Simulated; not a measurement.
# Cu started on an In site and Cu started on an In site, 3.37 Å apart on the ideal sites in bixbyite In2O3, 80 atoms, charge 0 (first site at 0.534, 0.500, 0.250 in fractions of the cell)

All numbers come from an electronic-structure code (PAW, plane waves, no spin–orbit coupling) at the single k point (¼, ¼, ¼) without its symmetry partners. The atoms were relaxed with PBEsol in a fixed cell; other functionals are single points on those atoms unless said otherwise. The valence top and gap of the host come from its small cell on a dense mesh, with the band extrema sought between the mesh points, lined up by the mean potential, PBEsol gap 1.04 eV, r²SCAN gap 1.65 eV.

Cell: a = 10.161 Å, b = 10.161 Å, c = 10.161 Å, α = 90.00°, β = 90.00°, γ = 90.00°.

Nearest atoms after relaxation, from the placed atom (for vacancies from the middle of the vacant sites): O at 2.02 Å, O at 2.05 Å, O at 2.09 Å, O at 2.11 Å, O at 2.11 Å, O at 2.12 Å, In at 3.26 Å, Cu at 3.28 Å.

Chemical potentials μ are those of reference phases of the elements at zero temperature by the same functional (the usual solids, diamond for C, grey Sn, and the molecules H2, N2, O2, F2, Cl2, Br2 and S8).

```
functional  E(defect) − E(host) − Σ nμ + q·E_VBM (eV)  monopole (eV)  alignment (eV)  formation energy at E_F = VBM (eV)  moment (μB)             wall time, shared host
    PBEsol                                       7.99           0.00            0.00                                7.99          4.0  9.9 s on NVIDIA H100 (relaxation)
```

(1) Estimate the formation energy and moment that r²SCAN gives on these atoms.

r²SCAN one-electron levels near the gap (the ten most localised at most), from the host's valence top:

| level (eV) | spin | filling | atoms sharing it | element of the atom with most weight |
| --- | --- | --- | --- | --- |
| -0.13 | down | 1.00 | 27.4 | spread |
| -0.13 | up | 1.00 | 32.7 | spread |
| -0.07 | down | 1.00 | 26.0 | spread |
| -0.03 | down | 1.00 | 28.4 | spread |
| 0.07 | up | 1.00 | 19.2 | Cu |
| 0.13 | up | 1.00 | 12.1 | O |
| 1.09 | down | 0.00 | 6.8 | Cu |
| 1.24 | down | 0.00 | 5.5 | Cu |
| 1.54 | down | 0.00 | 6.4 | Cu |
| 1.72 | down | 0.00 | 6.8 | Cu |

PBEsol tends to spread a hole over several anions where a hybrid would trap it on one, and single points on PBEsol atoms lack that distortion.

All elements are taken at their own reference at once; growth conditions shift these energies, within the limits that competing phases set.

One k point and a cell of this size can leave errors of several tenths of an eV in such numbers.

## Answers

(1) 8.10 eV at E_F = VBM, moment 4.0 μB.

Replacing two In atoms with Cu is costly in both functionals, 7.99 eV in PBEsol and 8.10 eV in r²SCAN. The main reason is probably chemical: In gives up three electrons readily and bonds strongly to oxygen, whereas Cu resists oxidation beyond the divalent state. The neutral pair therefore lacks four electrons relative to closed Cu d shells, which matches the moment of 4.0 μB if all four holes have parallel spin.

The empty spin-down levels at 1.09 and 1.24 eV lie in the upper part of the r²SCAN gap. Their main weight is on Cu, but they extend over several atoms, as expected for antibonding Cu 3d–O 2p states. The holes are thus shared with oxygen, and the moment alone cannot separate high-spin d⁸ Cu(III) from d⁹ Cu(II) with parallel ligand holes. These empty states suggest that the pair could take up electrons in n-type material, moving Cu towards its familiar divalent state. Ferromagnetic coupling between the two Cu atoms does not follow without an antiparallel solution for comparison.
